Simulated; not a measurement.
**Trial structures of Li2Ca3Ru: starts and ends**

Level of theory: DFT PBE, scalar-relativistic, plane waves, PAW. All cells share a 420 eV cutoff and Γ-centred k meshes spaced at most about 0.3 Å⁻¹ (about 0.25 or finer for metals, 2π included). Collinear spin in cells that started with moments and kept them past the coarse steps, no spin elsewhere.

Each guess was relaxed in cell and atoms at zero pressure, within the symmetry of its start. These are static total energies at zero pressure. Coordination counts all near atoms (those within 1.25 times the shortest distance at each site; a plus sign parts nearer from farther groups; a slash parts the counts of unlike sites).

```
guess     made from  start group  V start (Å³/atom)  end group  V end (Å³/atom)   coordination at the end  gap on mesh (eV)  largest moment (μB)  E over the lowest end (meV/atom)
    1  ScCo3B2 type       P6/mmm               16.6          ?                ?                         ?                 ?                    ?                                 ?
    2   random cell        P-62m               21.8      P-62m             27.1        Li 6+6, Ca 8, Ru 6                 0                  0.0                                47
    3   random cell       P6/mmm               20.2     P6/mmm             35.9         Li 9, Ca 10, Ru 6                 0                  1.4                               608
    4  Li2PrO3 type         Cmmm               16.9       Cmmm             30.9  Li 7, Ca 2+2/2+5, Ru 6+2                 0                    -                                 0
```

Guess 1 as it starts:

Space group P6/mmm (No. 191). a = 5.761 Å, b = 5.761 Å, c = 3.472 Å, α = 90.00°, β = 90.00°, γ = 120.00°
| atom | site | symmetry | x | y | z |
| --- | --- | --- | --- | --- | --- |
| Li | 2c | -6m2 | 0.3333 | 0.6667 | 0.0000 |
| Ca | 3g | mmm | 0.5000 | 0.0000 | 0.5000 |
| Ru | 1a | 6/mmm | 0.0000 | 0.0000 | 0.0000 |

Question: Predict the end of this guess and its energy over the lowest end.

Answer: It ends in space group P6/mmm (No. 191), with a = 6.632 Å, c = 4.889 Å, 31.0 Å³/atom and no gap, with moments up to 2.1 μB. It lies 0.74 eV/atom over the lowest end, above guess 3 and so the highest of the set. Counting all near atoms, this end has Li 6+6, Ca 8, Ru 18 and the lowest (guess 4) has Li 7, Ca 2+2/2+5, Ru 6+2.

```cif
data_structure
_symmetry_space_group_name_H-M 'P6/mmm'
_symmetry_Int_Tables_number 191
_cell_length_a 6.6316
_cell_length_b 6.6316
_cell_length_c 4.8892
_cell_angle_alpha 90.000
_cell_angle_beta 90.000
_cell_angle_gamma 120.000
_cell_volume 186.21
loop_
_atom_site_label
_atom_site_type_symbol
_atom_site_symmetry_multiplicity
_atom_site_Wyckoff_symbol
_atom_site_fract_x
_atom_site_fract_y
_atom_site_fract_z
_atom_site_occupancy
Li1 Li 2 c 0.33333 0.66667 0.00000 1
Ca1 Ca 3 g 0.50000 0.00000 0.50000 1
Ru1 Ru 1 a 0.00000 0.00000 0.00000 1
```

Formation energies are uncorrected and refer to the elements' standard structures at the same level.

Question: Is the lowest end bound against the elements?

Answer: No: its formation energy is +0.24 eV/atom. It can't be a ground state, since the elements alone are lower.

The magnetic state reached may not be the lowest. Cells relaxed within their symmetry can be saddle points. A lower structure may well exist outside this small set. Some structure types and database cells were kept out of the candidates from the start, so a known form may be missing.

Run times: 4 of the runs behind this (PBE cell relaxation; inputs of 6 atoms) took 1.8 to 6 min of wall time each, on one thread of Intel Xeon Platinum 8259CL (Skylake/Cascade Lake). Launch command: `dft run input.yaml --threads 1 --pin off --max-ram 2560MiB --backend cpu --events-out ev --progress --plain --runs-dir out`. The hosts were shared with other jobs. The program was a development build.
